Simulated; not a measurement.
Input

```yaml
crystal:
  lattice:
    - [2.2458594293, -3.7944559407, 0.0]
    - [2.2458594293, 3.7944559407, 0.0]
    - [0.0, 0.0, 4.4748711405]
  atoms:
    - { symbol: Ga, position: [0.8444098679, 0.1555901321, 0.0845715463] }
    - { symbol: Ga, position: [0.6555901321, 0.3444098679, 0.5845715463] }
    - { symbol: Ga, position: [0.1555901321, 0.8444098679, 0.9154284537] }
    - { symbol: Ga, position: [0.3444098679, 0.6555901321, 0.4154284537] }
hamiltonian:
  xc: pbesol
  pseudopotentials:
    kind: paw_fr
    paw:
      Ga: "pseudopotentials/Ga.paw"
basis:
  ecutwfc: 420
  fft_grid_basis: typed
kpoints:
  mp_grid: { grid: [8, 8, 7], shift: [0, 0, 0] }
magnetization:
  noncollinear: true
  spin_orbit: true
scf:
  occupations: { method: fermi_dirac, width: 0.1 }
```

Terminal output

```
Warning: the record states the generating functional pbe (its physics header spells it `PBE`), which answers neither for hamiltonian.xc's functional nor for the pbesol family's — results may be inconsistent (PPs are generated against a specific XC)
Engine: dft, aarch64-unknown-linux-gnu
Pseudopotentials: kind: paw_fr
Pseudopotential: Ga, paw_fr, valence charge 13, recommended cutoff 420 eV (normal) 
Functional definition: PBEsol
  exchange = pbesol_x
  correlation = pbesol_c
non-collinear run that drives no moment, with spin-orbit: no starting moment large enough to seed its density (crystal.atoms[].spin), no starting occupations that ask for one, no magnetisation constraint and no magnetic field, so the semilocal B_xc is pinned to zero
Crystal: 4 atoms, lattice volume = 76.268 Å³
Basis set: ecut = 420 eV, 1517 PW (Γ)
Bands: 64, of which v1, the nominal top of the filled ones, is band 52 counted from 1 (51 counted from 0)
Symmetry: 8 space group operations + 8 with time reversal
Magnetic group: BNS 64.470 (UNI 568), of the structure as read, at distance tolerance 4.2e-5 Å
k-points: 84 of 448
Projection manifold: j_resolved (fully-relativistic pseudo-atomic orbitals)
Non-local potential: Ga, projectors of the file, l = 0: 2, l = 1: 4, l = 2: 6, l = 3: 2
PAW form: soft (Blöchl's): semilocal exchange-correlation on the pseudo side does not see the compensation charge
PAW frozen core: Ga, regenerated for the run's functional, and the local potential with it (the file was generated under x = pbe(κ = 0.804, μ = 0.2195149727645171), c = pbe(β = 0.06672455060314922))
PAW one-centre angular grid: Ga, 590 points (default); XC on 64 Gauss nodes
Initial density: superposition of atomic densities (chi_scale 0.1, normalization cell)
Initial wavefunctions: pseudopotential atomic-orbital guess
Functional: x = pbesol(κ = 0.804, μ = 0.12345679012345678), c = pbesol(β = 0.046)
SCF iter   1: F=—  HF=-14973.263003 eV  |F-HF|=—  |Δ(HF+E_count)|=         —  Δρ=2.95e-2  dr2=5.28e-1  dr2_m=0.00e0 (ungated)  ethr=3.10e-3  |M|=0.00e0 ∫|m|=0.00e0 μB  |m|>n=0.0e0 m-floor=0.0e0 τ_xc=0.0e0  β_m=0.30  ⟨swp⟩=5.7  Hψ=11178  notcnv=0  defer=22
spin=Noncollinear: Kerker preconditioning applied to the charge; magnetization (m_x, m_y, m_z) channels mix plain (no charge-response kernel on spin).
SCF iter   2: F=—  HF=-14973.171917 eV  |F-HF|=—  |Δ(HF+E_count)|=   9.11e-2  Δρ=2.24e-2  dr2=2.81e-1  dr2_m=0.00e0 (ungated)  ethr=1.02e-3  |M|=0.00e0 ∫|m|=0.00e0 μB  |m|>n=0.0e0 m-floor=0.0e0 τ_xc=0.0e0  β_m=0.54  ⟨swp⟩=2.9  Hψ=5004  notcnv=0  defer=226
SCF iter   3: F=—  HF=-14973.128657 eV  |F-HF|=—  |Δ(HF+E_count)|=   4.33e-2  Δρ=8.81e-3  dr2=4.90e-2  dr2_m=0.00e0 (ungated)  ethr=5.40e-4  |M|=0.00e0 ∫|m|=0.00e0 μB  |m|>n=0.0e0 m-floor=0.0e0 τ_xc=0.0e0  β_m=0.59  ⟨swp⟩=2.0  Hψ=2876  notcnv=0  defer=226
SCF iter   4: F=—  HF=-14973.121487 eV  |F-HF|=—  |Δ(HF+E_count)|=   7.17e-3  Δρ=1.51e-3  dr2=2.59e-3  dr2_m=0.00e0 (ungated)  ethr=9.43e-5  |M|=0.00e0 ∫|m|=0.00e0 μB  |m|>n=0.0e0 m-floor=0.0e0 τ_xc=0.0e0  β_m=0.80  ⟨swp⟩=2.0  Hψ=5128  notcnv=0  defer=226
SCF iter   5: F=—  HF=-14973.121357 eV  |F-HF|=—  |Δ(HF+E_count)|=   1.30e-4  Δρ=4.02e-4  dr2=2.65e-4  dr2_m=0.00e0 (ungated)  ethr=4.97e-6  |M|=0.00e0 ∫|m|=0.00e0 μB  |m|>n=0.0e0 m-floor=0.0e0 τ_xc=0.0e0  β_m=0.90  ⟨swp⟩=2.0  Hψ=3078  notcnv=0  defer=226
SCF iter   6: F=—  HF=-14973.121335 eV  |F-HF|=—  |Δ(HF+E_count)|=   2.19e-5  Δρ=1.94e-4  dr2=3.66e-5  dr2_m=0.00e0 (ungated)  ethr=5.10e-7  |M|=0.00e0 ∫|m|=0.00e0 μB  |m|>n=0.0e0 m-floor=0.0e0 τ_xc=0.0e0  β_m=0.95  ⟨swp⟩=2.4  Hψ=4752  notcnv=0  defer=226
SCF iter   7: F=—  HF=-14973.121330 eV  |F-HF|=—  |Δ(HF+E_count)|=   5.38e-6  Δρ=3.43e-5  dr2=8.47e-7  dr2_m=0.00e0 (ungated)  ethr=7.05e-8  |M|=0.00e0 ∫|m|=0.00e0 μB  |m|>n=0.0e0 m-floor=0.0e0 τ_xc=0.0e0  β_m=0.97  ⟨swp⟩=2.0  Hψ=3122  notcnv=0  defer=226
SCF iter   8: F=-14973.121330 eV  HF=-14973.121330 eV  |F-HF|=1.24e-8  |Δ(HF+E_count)|=   7.57e-7  Δρ=9.09e-6  dr2=4.37e-8  dr2_m=0.00e0 (ungated)  ethr=1.92e-10  |M|=0.00e0 ∫|m|=0.00e0 μB  |m|>n=0.0e0 m-floor=0.0e0 τ_xc=0.0e0  ⟨swp⟩=3.0  Hψ=7377  notcnv=0
SCF 1 converged in 8 iterations: F = -14973.121330 eV  dr2 = 4.37e-8
SCF converged after 8 iterations
Magnetization: |M| = 0.0000 μB,  M = (+0.0000, +0.0000, +0.0000) μB
Absolute magnetization: 0.0000 μB (∫|m|)
  site 0: m = (+0.0000, +0.0000, +0.0000) μB, |m| = 0.0000 μB  (R = 1.02 Å)
  site 1: m = (+0.0000, +0.0000, +0.0000) μB, |m| = 0.0000 μB  (R = 1.02 Å)
  site 2: m = (+0.0000, +0.0000, +0.0000) μB, |m| = 0.0000 μB  (R = 1.02 Å)
  site 3: m = (+0.0000, +0.0000, +0.0000) μB, |m| = 0.0000 μB  (R = 1.02 Å)
Free energy (F): -14973.121330 eV
Harris-Foulkes:  -14973.121330 eV  (|F-HF|=1.24e-8)
Internal energy: -14973.090265 eV  (E = F + TS)
E sigma→0 (E₀):  -14973.105797 eV
Entropy (-TS):   -0.031066 eV (-7.766 meV/atom)
Fermi energy:    9.252897 eV
--- Per-component energies (eV) ---
  E_band       = -170.396707
  E_kinetic    = 462.970022
  E_local      = -7524.634489  (includes V_loc(G=0)·N_el)
  E_nonlocal   = 1695.817401
  E_hartree    = 3529.328355
  E_xc         = -276.093698
  E_vxc        = -234.604035  (∫ρ·V_xc dr)
  E_paw        = -7788.977090  (= ΣΔE_a)
  E_vpaw       = -1628.594478  (= ΣTr[D̂ρ^β])
  E_aug_tail   = -0.000424  (compensation charges beyond the density's cutoff)
  E_ewald      = -5074.963922
  E_core_change = 3.463580  (= ΣΔE_core)
  E_smearing   = -0.031066  (= −TS)
  E_closure    = -0.000000  (closes the sum)
  Σ components = -14973.121330   (vs F -14973.121330, Δ=0.00e0)
```

Run time: a run of the calculation behind this (4 atoms in its input) took 15 s of wall time on 4 threads (processor not recorded). The program was a development build.
